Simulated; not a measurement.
**Coordination and ¹⁷O quadrupole coupling in K3ScV2O8**

Cell: a diffraction structure from the COD, its atoms then relaxed with PBE in this cell.

Space group P-3m1 (No. 164); a = 5.7638, c = 7.4746 Å, γ = 120.00°.

```
site  Wyckoff  site symmetry       x       y       z
  K1       2d            3m.  0.6667  0.3333  0.3146
  K3       1a           -3m.  0.0000  0.0000  0.0000
  Sc       1b           -3m.  0.0000  0.0000  0.5000
   V       2d            3m.  0.6667  0.3333  0.7500
  O7       2d            3m.  0.6667  0.3333  0.9715
  O9       6i            .m.  0.3396  0.1698  0.6683
```

One atom of each set is listed.

All values are calculated (DFT, r2SCAN, plane waves and PAW, scalar-relativistic, 500 eV cutoff, Γ-centred 5×5×4 k-points, Fermi–Dirac smearing 0.02 eV), not measured.

Q(¹⁷O) = -25.58 mb.

(1) Rank these O sites by |C_Q|, smallest first.
A. O7: 1 V at 1.66 Å; also 4 K at 2.56–3.33 Å
B. O9: 1 V at 1.74 Å, 1 Sc at 2.11 Å, angle 164°; also 4 K at 2.88–3.11 Å

Results:

(1) A (0.316 MHz, η = 0.00), B (1.49 MHz, η = 0.84).

An axis of threefold or higher order runs through O7, so V_zz lies along it and η is zero. Like point charges on the first shell alone (each adding as 1/d³) would give the same order.

The largest force is 0.5 eV/Å, so the atoms aren't at the calculated equilibrium and relaxing them would move these values.

The run behind this (14 atoms in its input) took 50 s of wall time on one thread of Intel Xeon Platinum 8259CL (Skylake/Cascade Lake). The command was `dft run input.yaml --threads 1 --pin off --max-ram 2560MiB --backend cpu --events-out ev --progress --plain --runs-dir out`. The host was shared with other jobs. The program was a development build.
